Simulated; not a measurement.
**Calculated 113In nuclear quadrupole resonance for InSb under strain**

Cell: a structure deposited in the COD, relaxed with PBE at fixed cell and then changed (z stretched by 3 %, ions relaxed).

```xyz
4
Lattice="5.3570 0.0000 0.0000 0.0000 5.7120 0.0000 0.0000 0.0000 3.1549" Properties=species:S:1:pos:R:3 pbc="T T T"
In    0.0000    0.0000    0.4180
In    2.6785    2.8560   -0.4180
Sb    2.6785    0.0000    2.1845
Sb    0.0000    2.8560    0.9704
```

Atom numbers follow the list; atoms alike are taken as one site, whose name carries the number of the first.

Level of theory: DFT, PBE, plane waves and PAW, scalar-relativistic, 420 eV cutoff, Γ-centred 9×8×15 k-points, Fermi–Dirac smearing 0.05 eV.

113In: I = 9/2, Q = 761.0 mb (year-2017 value). Static lattice, zero field.

(1) Predict the zero-field 113In lines of each site.

(2) And for 115In (I = 9/2, Q = 772.0 mb) on In?

## Answers

(1) For I = 9/2 and η = 0 the lines are |C_Q|/24 times 1, 2, 3 and 4; η shifts the lowest up most. At large η the states mix, and weaker lines appear at sums of the main ones; lines under 5 % of the strongest are left out.

| site | atoms | V_zz (10²¹ V/m²) | C_Q (MHz) | η | line frequencies (MHz) |
| --- | --- | --- | --- | --- | --- |
| In | 1, 2 | -5.19 | -95.6 | 0.23 | 5.53, 7.58, 11.8, 13.1, 15.9 |

(2) C_Q scales with Q to -97.0 MHz, with lines at 5.61, 7.69, 12.0, 13.3, 16.1 MHz.

The run finds no gap above 0.1 eV (a metal, or nearly one), so the gradients can move by 10 % or more with the k-mesh. Without spin–orbit coupling (the program notes it for In and Sb) the gradients can shift by some per cent, and by up to a factor of two, as the program warns. At this changed cell the PBE pressure is 10 GPa.

The relaxation (5 steps) took 2.3 min of wall time (2.3 min of CPU time) and 0.92 GiB at its peak, on 1 thread of Intel Xeon Platinum 8259CL CPU @ 2.50GHz (Skylake/Cascade Lake) (x86_64; 16 cores open to the job, memory cap 3.0 GiB, no GPU), a shared host with a load of 0.4 a core.
